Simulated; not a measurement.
Ga₂SbN as one 8-atom ordering (P-4m2) on the zincblende lattice was put through the program (plane waves). The geometry is the r2SCAN minimum.

The cell given to it:
```
CELL_PARAMETERS angstrom
3.79230 0.00000 0.00000
0.00000 3.79230 0.00000
0.00000 0.00000 10.41162
ATOMIC_POSITIONS crystal
N 0.50000 0.00000 0.07890
Ga 0.50000 0.50000 0.00000
N 0.00000 0.50000 0.92110
Ga 0.00000 0.00000 0.83088
Sb 0.50000 0.00000 0.66244
Ga 0.50000 0.50000 0.50000
Sb 0.00000 0.50000 0.33756
Ga 0.00000 0.00000 0.16912
```

Main lines of the log:
```
scf.n_extra_bands = 6 over 46 filled bands (N_el = 92.0): the run solves 52 bands
Functional definition: PBE
Crystal: 8 atoms, lattice volume = 149.735 Å³
Basis set: ecut = 420 eV, 2931 PW (Γ)
Symmetry: 8 space group operations
Space group: P-4m2 (ITA 115)
k-points: 30 of 144 (time reversal used)
preconditioner: auto → LDOS  [metal: Δε(μ)=0.019 eV  σ=0.020 eV  ℏωp=29.1 eV  β→1.0]
NSCF: frozen V_eff on 93 k-points
SCF converged after 8 iterations
Free energy (F): -28867.875728 eV
Internal energy: -28867.868169 eV  (E = F + TS)
E sigma→0 (E₀):  -28867.871949 eV
Entropy (-TS):   -0.007559 eV (-0.945 meV/atom)
Fermi energy:    10.067582 eV
--- Forces (eV/Å), atoms counted from 1 ---
  atom   1  N       0.00000      0.00000      0.15250
  atom   2  Ga      0.00000      0.00000      0.00000
  atom   3  N       0.00000      0.00000    -0.15250
  atom   4  Ga      0.00000      0.00000      0.32082
  atom   5  Sb      0.00000      0.00000    -0.11267
  atom   6  Ga      0.00000      0.00000      0.00000
  atom   7  Sb      0.00000      0.00000      0.11267
  atom   8  Ga      0.00000      0.00000    -0.32082
--- Stress (GPa, compression-positive) ---
        2.936517       0.000000       0.000000
        0.000000       2.936517       0.000000
        0.000000       0.000000       4.337827
  P = ⅓ Tr σ = 3.4036 GPa (34.036 kbar)
--- Band table (eV; the first three rows and the last of 30) ---
  k-point 0: bands = […, 6.6941, 8.4569, 8.6747, 8.6747, 8.8354, 10.0376, 10.0376, 10.4746, 11.5214, 12.3107, …]
  k-point 1: bands = […, 6.6825, 7.5303, 8.7029, 8.7029, 9.7825, 10.0246, 10.0246, 10.4902, 11.4344, 12.0571, …]
  k-point 2: bands = […, 6.6712, 6.8328, 8.7316, 8.7316, 10.0109, 10.0109, 10.3688, 10.8172, 10.9903, 11.7790, …]
  k-point 29: bands = […, 5.8086, 5.9320, 6.0856, 6.4758, 6.6513, 6.6513, 11.2077, 11.3160, 11.5851, 11.5851, …]
```

Q: Reconstruct the input, leaving the band path aside.

A:
```yaml
crystal:
  # lattice and atoms as above
kpoints:
  mp_grid: { grid: [6, 6, 4] }
hamiltonian:
  xc: pbe
scf:
  occupations: { method: fermi_dirac, width: 0.02 }
  n_extra_bands: 6
output:
  forces: true
  stress: true
  eigenvalues: true
```
A single point prints forces and stress when the output block asks for them. Keys that only write grids to files are left aside. This is the file that was run; thresholds and some counts can't be read off the log exactly.

PBE gives no gap: the lowest nominally empty band dips 0.16 eV below the top of the last filled one (its bottom at X–R (0.30 of the way from X), the top at Z–R (0.33 of the way from Z)), so the cell is a metal or semimetal at this level.

Command: `dft run input.yaml --threads 2 --pin off --max-ram 20275MiB --backend cpu --events-out ev --progress --plain --runs-dir out`. Wall time 22 s on 2 threads of AMD EPYC 7R13 Processor (Zen 3), with other jobs on the host, load about 4.1 per core; peak host memory 0.92 GiB.

Spin-unpolarised throughout. Whether this structure exists isn't addressed.

Spin-orbit coupling is left out, which matters wherever the heavy atoms make up the band edges.
